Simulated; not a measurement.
## ¹⁷O NMR of the central transition in CaAl2Si2H4O10

Cell: a COD entry, ions relaxed with PBE at fixed cell.

Space group Cmcm (No. 63); a = 5.8500, b = 8.7900, c = 13.1220 Å.

```
site  Wyckoff  site symmetry       x       y       z
  Ca       4c            m2m  0.5000  0.8351  0.2500
  Al       8d             -1  0.2500  0.2500  0.0000
  Si       8f            m..  0.5000  0.4819  0.1327
 H11       8f            m..  0.5000  0.1646  0.1872
 H15       8f            m..  0.5000  0.0319  0.0648
 O19       4c            m2m  0.5000  0.5527  0.2500
 O21      16h              1  0.7691  0.8812  0.1164
 O29       8f            m..  0.5000  0.6396  0.0641
 O33       8f            m..  0.5000  0.1414  0.0528
 O37       4c            m2m  0.5000  0.1038  0.2500
```

One atom of each set is listed; the run and its k-mesh use a cell of 38 atoms with edges of 5.28, 5.28, 13.12 Å.

All values are calculated (DFT, r2SCAN, plane waves and PAW, scalar-relativistic, 500 eV cutoff, Γ-centred 5×5×2 k-points, Fermi–Dirac smearing 0.02 eV), not measured.

¹⁷O has I = 5/2 and Q = -25.58 mb (Pyykkö 2018); at 7.05 T its Larmor frequency is ν₀ = 40.7 MHz. Only the quadrupole interaction is simulated: positions count from each site's isotropic chemical shift, and shift anisotropy, dipolar and J coupling are left out.

Question: What does the ¹⁷O spectrum (static powder) show for each site?

Answer: 

| site | first shell | C_Q (MHz) | η | P_Q (MHz) | δ_QIS (ppm) | breadth (kHz) |
| --- | --- | --- | --- | --- | --- | --- |
| O19 | 2 Si at 1.66 Å, angle 136°; also 1 Ca at 2.48 Å | -4.77 | 0.69 | 5.14 | -95.5 | 28.4 |
| O21 | 1 Si at 1.63 Å, 1 Al at 1.92 Å, angle 119°; also 1 Ca at 2.39 Å | -3.37 | 0.66 | 3.61 | -47.2 | 14.0 |
| O29 | 1 Si at 1.65 Å, 2 Al at 1.95 Å; also 1 Ca at 2.98 Å | 3.63 | 0.92 | 4.11 | -61.1 | 18.6 |
| O33 | 1 H at 0.97 Å, 2 Al at 1.88 Å; also 1 H at 1.77 Å | -7.12 | 0.60 | 7.54 | -206 | 60.1 |
| O37 | 2 H at 0.98 Å, angle 114°; also 1 Ca at 2.36 Å | 8.67 | 0.80 | 9.55 | -330 | 99.9 |

δ_QIS = −(ν_Q²/30ν₀²)[I(I+1) − 3/4](1 + η²/3) × 10⁶ ppm with ν_Q = 3|C_Q|/[2I(2I−1)]; it falls as 1/B₀² in ppm, and the breadth as 1/B₀ in kHz.

At O19 V_zz runs parallel to the line that joins its two neighbours (within 1°). At O33 V_zz points along its shortest bond, to H (within 4°).

The largest force is 0.5 eV/Å, so the atoms aren't at the calculated equilibrium and relaxing them would move these values. The entry's hydrogen positions were far off; the other atoms hardly move on relaxation.

Timing: the run behind this (38 atoms in its input) needed 3.5 min of wall time on one thread of Arm Neoverse V1. Command: `dft run input.yaml --threads 1 --pin off --max-ram 3072MiB --backend cpu --events-out ev --progress --plain --runs-dir out`. The host was shared, so the time is rough. The program was a development build.
